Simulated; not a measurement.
# Two states of NiO

```
Ni O
1.0
     2.08730    2.08730    0.00000
    -2.08730    2.08730    0.00000
     0.00000    0.00000    4.17460
Ni O
2 2
Direct
  0.00000 0.00000 0.00000
  0.50000 0.50000 0.50000
  0.00000 0.00000 0.50000
  0.50000 0.50000 0.00000
```

The numbers come from plane-wave PAW DFT: r2SCAN, with U_eff = 5.91 eV on Ni d (all-electron-ortho-atomic projectors), 500 eV, 7×7×5 Γ-centred k points, fermi-dirac occupations (width 0.0625 eV). Nothing was relaxed.

State A: Ni1 up, Ni2 up (collinear spin). State B: Ni1 up, Ni2 down (collinear spin).

Question: Which state is lower, and how do they differ?

Answer: State A is lower by 4.7 meV an atom at zero smearing.

```tsv
state	free energy (meV/atom)	largest moment in a small sphere (μB)	net moment (μB/cell)	gap on mesh (eV)	pressure (GPa)	largest force (eV/Å)
A	0.0	1.77	4.00	2.99	7.5	0.00
B	4.7	1.78	0.00	3.18	7.7	0.00
```

Origin: a known structure type with other elements, at an estimated volume, so it need not be a known compound. Caveats: gaps of Fe, Co and Ni magnets come out low on these datasets; an odd or shifted mesh can miss the band edges, so this level's true gap may be smaller.

Cost: of two timed runs behind this (inputs of 4 atoms), the shorter needed 36 s of wall time and the longer 48 s, on one thread of Arm Neoverse V1. Launch command: `dft run input.yaml --threads 1 --pin off --max-ram 2560MiB --backend cpu --events-out ev --progress --plain --runs-dir out`. The hosts were shared, so the times are rough. The program was a development build.
